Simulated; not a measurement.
Structure: KNaCl2, ordered on the rocksalt lattice (P4/mmm) with 4 atoms a cell, at its r2SCAN minimum. Around Na lie 6 Cl at 3.01 Å; around Cl lie 2 Na at 3.01 Å and 4 K at 3.01 Å; around K lie 6 Cl at 3.01 Å; around Cl lie 2 K at 3.01 Å and 4 Na at 3.01 Å.

Space group P4/mmm (No. 123). a = 4.254 Å, b = 4.254 Å, c = 6.012 Å, α = 90.00°, β = 90.00°, γ = 90.00°
```json
{"atom": "Na", "site": "1a", "symmetry": "4/mmm", "x": "0.0000", "y": "0.0000", "z": "0.0000"}
{"atom": "Cl", "site": "1b", "symmetry": "4/mmm", "x": "0.0000", "y": "0.0000", "z": "0.5000"}
{"atom": "K", "site": "1d", "symmetry": "4/mmm", "x": "0.5000", "y": "0.5000", "z": "0.5000"}
{"atom": "Cl", "site": "1c", "symmetry": "4/mmm", "x": "0.5000", "y": "0.5000", "z": "0.0000"}
```

The questions ask for values computed with a plane-wave code on this geometry. All values are calculated for a non-magnetic cell, which may be hypothetical.

Given (6×6×4 mesh): With PBE the gap is 4.77 eV and direct, at Γ.

Question: How does the gap change from PBE to r2SCAN (6×6×4)?

Answer: The r2SCAN gap is direct at Γ: 5.49 eV. The gap differs by +0.72 eV from PBE's.

Question: Estimate the gap with HSE06 on 4×4×4.

Answer: With HSE06 the gap is 6.11 eV and direct, at Γ. The gap differs by +1.34 eV from PBE's.

Question: How does the gap change from PBE to PBE0 (4×4×4)?

Answer: With PBE0 the gap is 6.84 eV and direct, at Γ. The gap differs by +2.07 eV from PBE's.

Question: What does G0W0@PBE with 324 empty bands, a screening cutoff of 120 eV and a 4×4×2 mesh give?

Answer: 7.48 eV (the shift on the mesh added to PBE's least gap). The quasiparticle gap on this mesh is 7.48 eV (direct at Γ), against 4.77 eV from PBE: +2.71 eV. Renormalisation factors Z lie between 0.79 and 0.86. The G0W0 figures hold for the stated bands, cutoff and mesh and aren't extrapolated.

Question: What are ε∞ and the Born charges with r2SCAN?

Answer: The clamped-ion dielectric constant comes out as 2.32 in all directions. Born charges, averaged over directions: Na +1.14, Cl -1.12 to -1.10, K +1.08 e.

Question: How do the levels compare, in gap and in cost?

Answer: r2SCAN covers 54 % of the step from PBE to HSE06, while HSE06 needs about 16 times r2SCAN's cost (on a coarser mesh). Among these functionals the gap stays direct.

The meshes of the hybrids are coarse, so their gaps aren't converged to the digits shown.

Cost: 8 timed runs behind this (inputs of 4 atoms) took 6.8 s to 1.8 min of wall time each (median 52 s), on 2 threads of Intel Xeon Platinum 8488C (Sapphire Rapids). Among them: PBE band structure, 6.8 s; r2SCAN single point, 7 s; PBE relaxation, 13 s; r2SCAN relaxation, 24 s; PBE0 single point, 1.7 min; HSE06 single point, 1.8 min. Launch command: `dft run input.yaml --threads 2 --pin off --max-ram 2211MiB --backend cpu --events-out ev --progress --plain --runs-dir out`. Each time covers all that its run computed. The hosts were shared, and the program was a development build.
